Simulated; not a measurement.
An input:

```yaml
crystal:
  lattice:
    - [2.8667053746, 0.0, 0.0]
    - [-1.4333526873, 2.4826396796, 0.0]
    - [0.0, 0.0, 9.4946498226]
  atoms:
    - { symbol: Al, position: [1.0, 0.0, 1.0] }
    - { symbol: Al, position: [1.0, 0.0, 0.5] }
    - { symbol: Al, position: [0.3333333333, 0.6666666667, 0.25] }
    - { symbol: Al, position: [0.6666666667, 0.3333333333, 0.75] }
hamiltonian:
  xc: pbesol
  pseudopotentials:
    kind: paw
    paw:
      Al: "pseudopotentials/Al.paw"
basis:
  ecutwfc: 420
  fft_grid_basis: typed
kpoints:
  mp_grid: { grid: [14, 14, 4], shift: [0, 0, 0] }
magnetization:
  spin_polarized: false
scf:
  occupations: { method: fermi_dirac, width: 0.1 }
  lower_state_search: "off"
output:
  stress: true
```

and its output:

```
Warning: the record states the generating functional pbe (its physics header spells it `PBE`), which answers neither for hamiltonian.xc's functional nor for the pbesol family's — results may be inconsistent (PPs are generated against a specific XC)
Engine: dft, aarch64-unknown-linux-gnu
Pseudopotentials: kind: paw
Pseudopotential: Al, paw, valence charge 3, recommended cutoff 420 eV (normal) 
Functional definition: PBEsol
  exchange = pbesol_x
  correlation = pbesol_c
Crystal: 4 atoms, lattice volume = 67.573 Å³
Basis set: ecut = 420 eV, 1315 PW (Γ)
Bands: 10, of which v1, the nominal top of the filled ones, is band 6 counted from 1 (5 counted from 0)
Symmetry: 24 space group operations
Space group: P63/mmc (ITA 194), of the structure as read, at distance tolerance 4.1e-5 Å
k-points: 72 of 784
Non-local potential: Al, projectors of the file, l = 0: 2, l = 1: 2, l = 2: 1
PAW form: soft (Blöchl's): semilocal exchange-correlation on the pseudo side does not see the compensation charge
PAW frozen core: Al, regenerated for the run's functional, and the local potential with it (the file was generated under x = pbe(κ = 0.804, μ = 0.2195149727645171), c = pbe(β = 0.06672455060314922))
PAW one-centre angular grid: Al, 110 points (default); XC on 64 Gauss nodes
Initial density: superposition of atomic densities (neutral atoms: chi_scale 0, normalization atom), corrected by the library's trained network
Initial wavefunctions: pseudopotential atomic-orbital guess
Functional: x = pbesol(κ = 0.804, μ = 0.12345679012345678), c = pbesol(β = 0.046)
SCF iter   1: F=—  HF=-2098.139140 eV  |F-HF|=—  |Δ(HF+E_count)|=         —  Δρ=1.05e-3  dr2=6.30e-4  ethr=1.77e-3  ⟨swp⟩=6.8  Hψ=13627  notcnv=0  defer=13
automatic band count: the SCF goes on with 14 bands, as 10 were too few: the levels above may hold too much charge
SCF iter   2: F=—  HF=-2098.139114 eV  |F-HF|=—  |Δ(HF+E_count)|=   2.59e-5  Δρ=6.30e-4  dr2=2.46e-4  ethr=5.25e-6  ⟨swp⟩=1.4  Hψ=1635  notcnv=0  defer=17
SCF iter   3: F=—  HF=-2098.139088 eV  |F-HF|=—  |Δ(HF+E_count)|=   2.61e-5  Δρ=5.21e-5  dr2=4.81e-6  ethr=2.05e-6  ⟨swp⟩=1.6  Hψ=1124  notcnv=0  defer=17
SCF iter   4: F=—  HF=-2098.139087 eV  |F-HF|=—  |Δ(HF+E_count)|=   6.66e-7  Δρ=1.63e-5  dr2=4.70e-7  ethr=4.00e-8  ⟨swp⟩=2.1  Hψ=1195  notcnv=0  defer=17
iter 5 did not close the SCF: its close was put off for the readings that it lacked (scf_convergence_deferred on its scf_iter line)
SCF iter   5: F=-2098.139087 eV  HF=-2098.139087 eV  |F-HF|=3.31e-10  |Δ(HF+E_count)|=   1.18e-7  Δρ=3.31e-6  dr2=6.75e-9  ethr=3.92e-9  ⟨swp⟩=2.2  Hψ=1242  notcnv=0  defer=17
SCF iter   6: F=-2098.139087 eV  HF=-2098.139087 eV  |F-HF|=5.55e-10  |Δ(HF+E_count)|=   1.08e-9  Δρ=1.22e-6  dr2=1.33e-9  ethr=5.62e-11  ⟨swp⟩=2.0  Hψ=2645  notcnv=0
SCF 1 converged in 6 iterations: F = -2098.139087 eV  dr2 = 1.33e-9
SCF converged after 6 iterations
Free energy (F): -2098.139087 eV
Harris-Foulkes:  -2098.139087 eV  (|F-HF|=5.55e-10)
Internal energy: -2098.083596 eV  (E = F + TS)
E sigma→0 (E₀):  -2098.111341 eV
Entropy (-TS):   -0.055492 eV (-13.873 meV/atom)
Fermi energy:    7.652882 eV
--- Per-component energies (eV) ---
  E_band       = 39.502378
  E_kinetic    = 89.849651
  E_local      = 37.573954  (includes V_loc(G=0)·N_el)
  E_nonlocal   = 41.367229
  E_hartree    = 0.386466
  E_xc         = -156.943784
  E_vxc        = -115.768350  (∫ρ·V_xc dr)
  E_paw        = -1818.646862  (= ΣΔE_a)
  E_vpaw       = -14.293022  (= ΣTr[D̂ρ^β])
  E_aug_tail   = -0.000010  (compensation charges beyond the density's cutoff)
  E_ewald      = -291.746796
  E_core_change = 0.076556  (= ΣΔE_core)
  E_smearing   = -0.055492  (= −TS)
  E_closure    = 0.000000  (closes the sum)
  Σ components = -2098.139087   (vs F -2098.139087, Δ=0.00e0)
--- Stress (GPa, compression-positive) ---
       -3.123820      -0.000000       0.000000
        0.000000      -3.123820       0.000000
        0.000000       0.000000      -2.584621
  P = ⅓ Tr σ = -2.9441 GPa (-29.441 kbar)
```

The PBEsol equation of state behind this (4 atoms in its input) needed 2.2 s of wall time on 2 threads of Arm Neoverse V1. The host was shared with other jobs. The program was a development build.
